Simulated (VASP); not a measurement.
# InP (F-43m) in VASP: further runs

The runs below take InP through single point, with PBE.

Program: VASP 6.6.1. These are calculated values, not measurements. Logs are shortened: lines on timing, memory, paths and dates and some standing lists are left out, and cuts for length are marked.

**The experiment to reproduce.**

From a printed reference work, data compilation, for a bulk crystal of InP at 1.6 K: band gap 1.4236 eV (direct).

The results are compared with them further down.

### 1 The cell of the first run

Symmetry: F-43m, No. 216, cubic system. Conventional cell: a = 5.960 Å, b = 5.960 Å, c = 5.960 Å, α = 90.00°, β = 90.00°, γ = 90.00°. In (site symmetry -43m) has 4 P at 2.58 Å within 3.4 Å. P (site symmetry -43m) has 4 In at 2.58 Å within 3.4 Å.

### 2 Single point, PBE

INCAR reads:

```
SYSTEM = InP
PREC = Accurate ; ENCUT = 500
EDIFF = 1E-6 ; ISMEAR = 0
SIGMA = 0.02 ; LREAL = .False.
LASPH = .True. ; NELM = 120
ALGO = Normal ; ISIF = 2
LWAVE = .False. ; LCHARG = .True.
GGA = PE ; LELF = .True.
LVHAR = .True. ; NBANDS = 16
GGA_COMPAT = .False.
```

KPOINTS reads:

```
Automatic mesh
0
Gamma
  10 10 10
  0 0 0
```

POSCAR reads:

```
InP
1.0
    0.0000000000      2.9797960628      2.9797960628
    2.9797960628      0.0000000000      2.9797960628
    2.9797960628      2.9797960628      0.0000000000
In P
1 1
Direct
    0.0000000000      0.0000000000      0.0000000000
    0.2500000000      0.2500000000      0.2500000000
```

Potentials or basis: VASP PAW PBE potentials, release 64 (In_d, P).

Command:

```console
> cat potpaw_PBE.64/In_d/POTCAR potpaw_PBE.64/P/POTCAR > POTCAR
> mpirun -np 1 vasp_std > vasp.out
```

OUTCAR:

```text
SYSTEM = InP
   PREC = Accurate
   ENCUT = 500
   EDIFF = 1E-6
   ISMEAR = 0
   LREAL = .False.
   LASPH = .True.
   NELM = 120
   ISIF = 2
   GGA = PE

 ion  position               nearest neighbor table
   1  0.000  0.000  0.000-   2 2.58   2 2.58   2 2.58   2 2.58
   2  0.250  0.250  0.250-   1 2.58   1 2.58   1 2.58   1 2.58

  LATTYP: Found a face centered cubic cell.
 ALAT       =     5.9595921256

  Lattice vectors:

 A1 = (   0.0000000000,   2.9797960628,   2.9797960628)
 A2 = (   2.9797960628,   0.0000000000,   2.9797960628)
 A3 = (   2.9797960628,   2.9797960628,   0.0000000000)

Analysis of symmetry for initial positions (statically):
=====================================================================
 Subroutine PRICEL returns:
 Original cell was already a primitive cell.

 Routine SETGRP: Setting up the symmetry group for a
 face centered cubic supercell.

 Subroutine GETGRP returns: Found 24 space group operations
 (whereof 24 operations were pure point group operations)
 out of a pool of 48 trial point group operations.

The static configuration has the point symmetry T_d .

Analysis of symmetry for dynamics (positions and initial velocities):
=====================================================================
 Subroutine PRICEL returns:
 Original cell was already a primitive cell.

 Routine SETGRP: Setting up the symmetry group for a
 face centered cubic supercell.

 Subroutine GETGRP returns: Found 24 space group operations
 (whereof 24 operations were pure point group operations)
 out of a pool of 48 trial point group operations.

The dynamic configuration has the point symmetry T_d .

 Subroutine INISYM returns: Found 24 space group operations
 (whereof 24 operations are pure point group operations),
 and found     1 'primitive' translations

----------------------------------------------------------------------------------------

                                     Primitive cell

  volume of cell :      52.9163

  direct lattice vectors                    reciprocal lattice vectors
     0.000000000  2.979796063  2.979796063    -0.167796718  0.167796718  0.167796718
     2.979796063  0.000000000  2.979796063     0.167796718 -0.167796718  0.167796718
     2.979796063  2.979796063  0.000000000     0.167796718  0.167796718 -0.167796718
[... 74 lines left out ...]
 SYSTEM =  InP
   PREC   = accura    normal or accurate (medium, high low for compatibility)
   ISTART =      0    job   : 0-new  1-cont  2-samecut
   ICHARG =      2    charge: 1-file 2-atom 10-const
   ISPIN  =      1    spin polarized calculation?
   LNONCOLLINEAR =      F non collinear calculations
   LSORBIT =      F    spin-orbit coupling
   LASPH  =      T    aspherical Exc in radial PAW
   ENCUT  =  500.0 eV  36.75 Ry    6.06 a.u.   7.68  7.68  7.68*2*pi/ulx,y,z
   NELM   =    120;   NELMIN=  2; NELMDL= -5     # of ELM steps
   EDIFF  = 0.1E-05   stopping-criterion for ELM
   LREAL  =      F    real-space projection
   EDIFFG = 0.1E-04   stopping-criterion for IOM
   NSW    =      0    number of steps for IOM
   IBRION =     -1    ionic relax: 0-MD 1-quasi-New 2-CG
   NFREE  =      0    steps in history (QN), initial steepest desc. (CG)
   ISIF   =      2    stress and relaxation
   ISYM   =      2    0-nonsym 1-usesym 2-fastsym
   POTIM  = 0.5000    time-step for ionic-motion
   TEBEG  =    0.0;   TEEND  =   0.0 temperature during run
   PSTRESS=    0.0 pullay stress
   NELECT =      18.0000    total number of electrons
   NUPDOWN=      -1.0000    fix difference up-down
   EMIN   =  10.00;   EMAX   =-10.00  energy-range for DOS
   EFERMI =   0.00;   METHOD = LEGACY
   ISMEAR =     0;   SIGMA  =   0.02  broadening in eV -4-tet -1-fermi 0-gaus
   EFERMI_NEDOS =   21; number of points for ismear=-14 and -15
   IALGO  =     38    algorithm
   IMIX   =      4    mixing-type and parameters
     AMIX     =   0.40;   BMIX     =  1.00
     AMIX_MAG =   1.60;   BMIX_MAG =  1.00
  volume/ion in A,a.u.               =      26.46       178.55
  Fermi-wavevector in a.u.,A,eV,Ry     =   1.142797  2.159573 17.769007  1.305985
  Thomas-Fermi vector in A             =   2.279494
   LORBIT       =      0    0 simple, 1 ext, 2 COOP (PROOUT), +10 PAW based schemes
   GGA     = PE    functional components
   LHFCALC =     F    Hartree Fock is set to
   AEXX    =    0.0000 exact exchange contribution
   IVDW    =     0    specifies the selected vdW correction
   LEPSILON=     F    determine dielectric tensor
   LRPA    =     F    only Hartree local field effects (RPA)
 non-spin polarized calculation
 Gauss-broadening in eV      SIGMA  =   0.02
  energy-cutoff  :      500.00
  volume of cell :       52.92
 maximum number of plane-waves:      1363
   NGX = 15   NGY = 15   NGZ = 15

 number of electron      18.0000005 magnetization

 Free energy of the ion-electron system (eV)
  ---------------------------------------------------
  ext. energy  EPLUGINS =         0.00000000
  ---------------------------------------------------
  free energy    TOTEN  =        -8.40804799 eV

  energy without entropy =       -8.40804799  energy(sigma->0) =       -8.40804799

 E-fermi :   4.8041     XC(G=0):  -9.0634

 val. band max:        4.6554279699   @ k =   0.0000   0.0000   0.0000
 cond. band min:       5.0944798321   @ k =   0.0000   0.0000   0.0000
 fundamental gap:      0.4390518622
 Fermi energy:         4.8040978077

 k-point     1 :       0.0000    0.0000    0.0000
  band No.  band energies     occupation
      1      -9.4389      2.00000
      2      -9.4389      2.00000
      3      -9.4389      2.00000
      4      -9.3103      2.00000
      5      -9.3103      2.00000
      6      -6.5309      2.00000
[... 433 lines left out ...]
      3      -9.3718      2.00000
      4      -9.3386      2.00000
      5      -9.2879      2.00000
      6      -4.9976      2.00000
[... 8 lines left out ...]
     15      15.1854      0.00000
     16      17.0917      0.00000

 [... further k-points ...]
[... 5 lines left out ...]
  --------------------------------------------------------------------------------------
  -------------------------------------------------------------------------------------
  Total       -0.0170179     -0.0170179     -0.0170179     -0.0000000      0.0000000      0.0000000
  in kB       -0.5152594     -0.5152594     -0.5152594     -0.0000000      0.0000000      0.0000000
  external PRESSURE =      -0.5152594 kB  Pullay stress =       0.0000000 kB

 VOLUME and BASIS-vectors are now :
 -----------------------------------------------------------------------------
  energy-cutoff  :      500.00
  volume of cell :       52.92
      direct lattice vectors                 reciprocal lattice vectors
     0.000000000  2.979796063  2.979796063    -0.167796718  0.167796718  0.167796718
     2.979796063  0.000000000  2.979796063     0.167796718 -0.167796718  0.167796718
     2.979796063  2.979796063  0.000000000     0.167796718  0.167796718 -0.167796718

 POSITION                                       TOTAL-FORCE (eV/Angst)
 -----------------------------------------------------------------------------------
      0.00000      0.00000      0.00000        -0.000000     -0.000000     -0.000000
      1.48990      1.48990      1.48990         0.000000      0.000000      0.000000
 -----------------------------------------------------------------------------------
    total drift:                               -0.000000     -0.000000     -0.000000

  FREE ENERGIE OF THE ION-ELECTRON SYSTEM (eV)
  ---------------------------------------------------
  free  energy   TOTEN  =        -8.4080479928 eV

  energy  without entropy=       -8.4080479928  energy(sigma->0) =       -8.40804799
```

Wall time 40 s (1 thread of Intel Xeon 8481C, shared host); peak memory 0.19 GiB.

Results:

```
Free energy            : -8.4080 eV
Pressure               : -0.1 GPa
Band gap on the k mesh : 0.44 eV
```

Caveat: semilocal functionals underestimate gaps, and a narrow one can read as zero; spin-orbit coupling is left out, which moves the levels of the heavy elements.

### 3 Single point, PBE (24.87 Å³/atom)

This run uses another cell than the first one, of 24.87 Å³/atom.

INCAR reads:

```
SYSTEM = InP
ALGO = Normal ; EDIFF = 1E-6
ENCUT = 500 ; GGA = PE
GGA_COMPAT = .False. ; ISIF = 2
ISMEAR = 0 ; LASPH = .True.
LCHARG = .True. ; LELF = .True.
LREAL = .False. ; LVHAR = .True.
LWAVE = .False. ; NBANDS = 16
NELM = 120 ; PREC = Accurate
SIGMA = 0.02
```

KPOINTS reads:

```
k-points
0
Gamma
  10 10 10
  0 0 0
```

POSCAR reads:

```
InP
1.0
    0.0000000000      2.9189668299      2.9189668299
    2.9189668299      0.0000000000      2.9189668299
    2.9189668299      2.9189668299      0.0000000000
In P
1 1
Direct
    0.0000000000      0.0000000000      0.0000000000
    0.2500000000      0.2500000000      0.2500000000
```

Potentials or basis: VASP PAW PBE potentials, release 64 (In_d, P).

Command:

```console
> cat potpaw_PBE.64/In_d/POTCAR potpaw_PBE.64/P/POTCAR > POTCAR
> mpirun -np 1 vasp_std > vasp.out
```

It took 38 s on 1 thread of Intel Xeon 8481C, shared host; peak memory 0.18 GiB.

The run converged. Its results:

| Quantity | Value |
| --- | --- |
| Free energy | -8.3686 eV |
| Pressure | 4.2 GPa |
| Band gap on the k mesh | 0.78 eV |

Levels at points of the mesh, in eV from the valence-band top:
```
           k point  band 7  band 8  band 9  band 10  band 11  band 12
(0.00, 0.00, 0.00)    0.00    0.00    0.00     0.78     4.09     4.09
(0.50, 0.00, 0.00)   -5.79   -0.99   -0.99     1.53     4.81     4.81
(0.50, 0.50, 0.00)   -5.80   -2.36   -2.36     1.74     2.27     9.29
```

Caveat: the cell stands under pressure; semilocal functionals underestimate gaps, and a narrow one can read as zero; spin-orbit coupling is left out, which moves the levels of the heavy elements. PBE gaps usually lie below the measured ones, often by a third to a half.

### 4 Comparison with measurements

Step 2. Against the measured gap of InP, 1.4236 eV (direct; 1.6 K; a printed reference work, data compilation), the calculated 0.44 eV is off by -0.98 eV. Spin-orbit coupling on In is left out. The value is that of PBE, without temperature or zero-point motion. Semilocal functionals fall short of measured gaps as a rule.
